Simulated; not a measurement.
The cell is an ordered 4-atom cell of AlGaN₂ on the zincblende lattice (P-4m2); cell and atoms were relaxed with r2SCAN. Al is surrounded by 4 N at 1.89 Å; N is surrounded by 2 Al at 1.89 Å and 2 Ga at 1.95 Å; Ga is surrounded by 4 N at 1.95 Å.

Space group P-4m2 (No. 115). a = 3.138 Å, b = 3.138 Å, c = 4.423 Å, α = 90.00°, β = 90.00°, γ = 90.00°
```tsv
atom	site	symmetry	x	y	z
Al	1a	-4m2	0.0000	0.0000	0.0000
N	2g	2mm.	0.0000	0.5000	0.2391
Ga	1c	-4m2	0.5000	0.5000	0.5000
```

The questions ask for values computed with a PAW code on this geometry. Note: simulated data, non-magnetic, for a generated structure that need not be the stable one.

Q: What gap does PBE give, and where are the band edges?

A: The PBE gap is direct at Γ: 2.85 eV.

Q: How does the gap change from PBE to PBE+SOC (8×8×6)?

A: The PBE+SOC gap is direct at Γ: 2.85 eV. The gap differs by 0.00 eV from PBE's.

Q: How does the gap change from PBE to r2SCAN (8×8×6)?

A: r2SCAN gives a direct gap of 3.37 eV at Γ. The gap differs by +0.52 eV from PBE's.

Q: How does the gap change from PBE to HSE06 (6×6×4)?

A: HSE06 gives a direct gap of 4.16 eV at Γ. The gap differs by +1.31 eV from PBE's.

Q: What does PBE0 give for the gap (6×6×4 mesh)?

A: The PBE0 gap is direct at Γ: 4.87 eV. The gap differs by +2.02 eV from PBE's.

Q: What does G0W0@PBE with 130 empty bands, a screening cutoff of 120 eV and a 4×4×4 mesh give?

A: 4.21 eV (the shift on the mesh added to PBE's least gap). Over the mesh points the PBE gap of 2.85 eV becomes a quasiparticle gap of 4.20 eV (direct at Γ), a change of +1.35 eV. Renormalisation factors Z lie between 0.76 and 0.82. G0W0 here is at a finite number of bands, screening cutoff and k mesh, not at the basis limit.

Q: Roughly how does the cost of the HSE06 run (6×6×4) compare with r2SCAN's (8×8×6)?

A: About 7 times as much (80 core-seconds against 12 core-seconds, on 2 threads of Arm Neoverse V2, with other jobs on the host).

Q: How strongly does the crystal screen a field with clamped ions (r2SCAN)?

A: The electronic dielectric tensor ε∞ is 4.81 along x and y, 4.79 along z. Born charges, averaged over directions: Al +2.58, N -2.59, Ga +2.60 e.

Only the levels marked +SOC include spin-orbit coupling.

The meshes of the hybrids are coarse, so their gaps aren't converged to the digits shown.

With a shallow d shell on the cation, G0W0 converges slowly in bands and cutoff, so these values are in doubt.
